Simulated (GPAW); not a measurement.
Runs of GPAW 26.7.0 on MnBr2. It takes space group Fm-3m (No. 225, cubic). The conventional cell has a = 6.687 Å, b = 6.687 Å, c = 6.687 Å, α = 90.00°, β = 90.00°, γ = 90.00°. Mn (site symmetry m-3m) has 8 Br at 2.90 Å as nearest neighbours. Br (site symmetry -43m) has 4 Mn at 2.90 Å as nearest neighbours. The cell comes from a database or a generator and needn't be the stable form of this composition.

```csv
cell,target pressure,gap on the mesh (eV),pressure (GPa),moment (μB)
relaxed to 10 GPa,10 GPa,1.04,9.9,5.00
relaxed to 5 GPa,5 GPa,1.30,5.0,5.00
relaxed to 30 GPa,30 GPa,(a),30.0,4.96
relaxed to 2 GPa,2 GPa,(b),2.0,5.00
relaxed to 20 GPa,20 GPa,0.57,20.0,5.00
```

Alike in all rows: task relaxation of cell and atoms; level PBE; potentials or basis GPAW PAW data sets (gpaw-data 1.2.1), pw; spin collinear, ferromagnetic start; k mesh 5 × 5 × 5; cutoff (eV) 600; smearing fermi-dirac 0.05 eV.

Task: Fill in the values left out.

Result: (a) 0.12; (b) 1.46.

Caveats: each step starts from the last one's moments, so a moment once lost doesn't come back; the real-space grid changes only in steps as the cell moves; an odd mesh through Γ misses points on the zone boundary, where band edges often lie.

A k mesh can miss the band edges, and the runs leave out spin-orbit coupling on Br.

Time and hardware: 5 timed runs behind this (PBE cell relaxation; inputs of 3 atoms) took 78 s to 2.2 min of wall time each (median 2 min), on one thread of Arm Neoverse V1. The hosts were shared with other jobs.
